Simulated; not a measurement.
## zincblende-structured LaN

Level of theory: DFT, r²SCAN, scalar-relativistic, no spin polarisation; plane waves to 500 eV with PAW datasets, Γ-centred 8×8×8 mesh, 0.05 eV Gaussian smearing. The datasets are the program's generated set soft_2.

```
La N
1.0
     0.00000    2.80237    2.80237
     2.80237    0.00000    2.80237
     2.80237    2.80237    0.00000
La N
1 1
Direct
  0.00000 0.00000 0.00000
  0.25000 0.25000 0.25000
```

The start was a prototype's sites filled with these elements. The Crystallography Open Database lists the compound in space group Fm-3m (rock salt), so this is a trial structure.

Cell and atoms are those of this level's equilibrium.

Elastic constants come from the stress of slightly strained cells with relaxed atoms, in GPa, Voigt order xx, yy, zz, yz, xz, xy in the Cartesian frame of the vectors above.

```
101.5  84.2  84.2   0.0   0.0   0.0
 84.2 101.5  84.2   0.0   0.0   0.0
 84.2  84.2 101.5   0.0   0.0   0.0
  0.0   0.0   0.0  30.9   0.0   0.0
  0.0   0.0   0.0   0.0  30.9   0.0
  0.0   0.0   0.0   0.0   0.0  30.9
```

**Question.** Work out the Voigt, Reuss and Hill moduli.

**Answer.** Voigt: K = (C11 + C22 + C33 + 2(C12 + C13 + C23))/9 = 90 GPa, G = (C11 + C22 + C33 − C12 − C13 − C23 + 3(C44 + C55 + C66))/15 = 22 GPa. Reuss, from the compliances S = C⁻¹: K = 90 GPa, G = 15.2 GPa. Hill means: K = 90 GPa, G = 18.6 GPa.

**Question.** And Young's modulus, Poisson's ratio, Pugh's ratio and the anisotropy?

**Answer.** E = 9KG/(3K + G) = 52 GPa, ν = (3K − 2G)/(6K + 2G) = 0.40, K/G = 4.83 (over the 1.75 that Pugh's rule, made for metals, takes as the line between brittle and ductile), universal anisotropy index 5G_V/G_R + K_V/K_R − 6 = 2.2. The eigenvalues of C are 17.3, 17.3, 31, 31, 31, 270 GPa, all positive.

**Question.** What sound velocities and Debye temperature follow for a polycrystal?

**Answer.** With a density of 5.769 g/cm³ (mean mass 76.5 u, 22.01 Å³/atom), K = 89.9 and G = 18.60 GPa from the unrounded constants, v_l = √((K + 4G/3)/ρ) = 4460 m/s and v_t = √(G/ρ) = 1800 m/s. The mean [(1/v_l³ + 2/v_t³)/3]^(−1/3) is 2030 m/s, and θ_D = (ħ/k_B)(6π²/V)^(1/3) v_m ≈ 220 K, with V the volume an atom. This is the low-temperature, elastic estimate.

For a cubic crystal three numbers say it all: C11 = 101.5, C12 = 84.2, C44 = 30.9 GPa. K = (C11 + 2C12)/3 = 89.9 GPa. The two shear moduli are C44 and C′ = (C11 − C12)/2 = 8.6 GPa, so Zener's ratio C44/C′ is 3.57: the crystal is stiffest along ⟨111⟩ and softest along ⟨100⟩. The Cauchy pressure C12 − C44 is 53 GPa; pair forces would make it zero if every atom sat on a centre of inversion, which isn't so here, so internal relaxation also enters.

The equation of state, an independent route, gives B0 = 90 GPa, against 90 GPa here.

Cost: 53 s on 2 threads of Arm Neoverse V1, on a shared host, peak memory 0.53 GiB.

 Scalar-relativistic only: spin–orbit splittings of the heavy atoms' levels are missing.
